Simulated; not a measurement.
Level of theory: DFT PBE, scalar-relativistic, plane waves, PAW. All cells share a 420 eV cutoff and Γ-centred k meshes spaced at most about 0.3 Å⁻¹ (about 0.25 or finer for metals, 2π included). No spin polarisation.

Temperature and zero-point effects are left out.

Compare these two cells of LiTa₄O, each relaxed at this level.

A. Space group P-6m2 (No. 187), hexagonal, a = 5.514 Å, c = 4.415 Å. Around Li lie 3 Ta at 3.18 Å, 3 O at 3.18 Å and 12 Ta at 3.53 Å; Ta on a site of symmetry -6m2 has 6 Ta at 2.70 Å, 3 O at 3.18 Å and 3 Li at 3.18 Å; around Ta on a site of symmetry mm2 lie 6 Ta at 2.68–2.83 Å, 2 O at 2.75 Å and 4 Li at 3.53 Å; O has 6 Ta at 2.75 Å, 3 Ta at 3.18 Å and 3 Li at 3.18 Å.

B. Space group P4/mmm (No. 123), tetragonal, a = 6.833 Å, c = 2.690 Å. Around Li lie 2 Li at 2.69 Å; Ta is surrounded by 1 O at 2.04 Å and 5 Ta at 2.69–2.89 Å; O has 4 Ta at 2.04 Å.

Question: Which form is favoured at zero pressure, and by what margin per atom?

Answer: B is lower, by 269 meV/atom. A has space group P-6m2 (No. 187), 19.4 Å³/atom and no gap on its mesh; B has space group P4/mmm (No. 123), 20.9 Å³/atom and no gap. Counting Li or Ta atoms around O (for each partner element, those within 1.25 times its shortest distance or 1.15 times the sum of covalent radii, where it is the nearest in units of that sum or under 1.3; a plus sign parts groups by distance over the sum of covalent radii), A has O 6+3 and B has O 4. The lower one is the more open, so pressure narrows the difference. Even the lower one lies +0.51 eV/atom against the reference forms of the elements (uncorrected), so neither is stable at this level. Both come from invented guesses. The lowest form computed isn't among them: it has space group P-6m2 (No. 187), 16.1 Å³/atom and lies 0.85 eV/atom below the best shown.

Spin–orbit coupling, which can matter for Ta, is left out. A magnetic state wasn't ruled out in cells without spin, among them P-6m2, P4/mmm. Cells relaxed within their symmetry can be saddle points. Some candidate types were left out of the draw beforehand, so a known form may be missing.
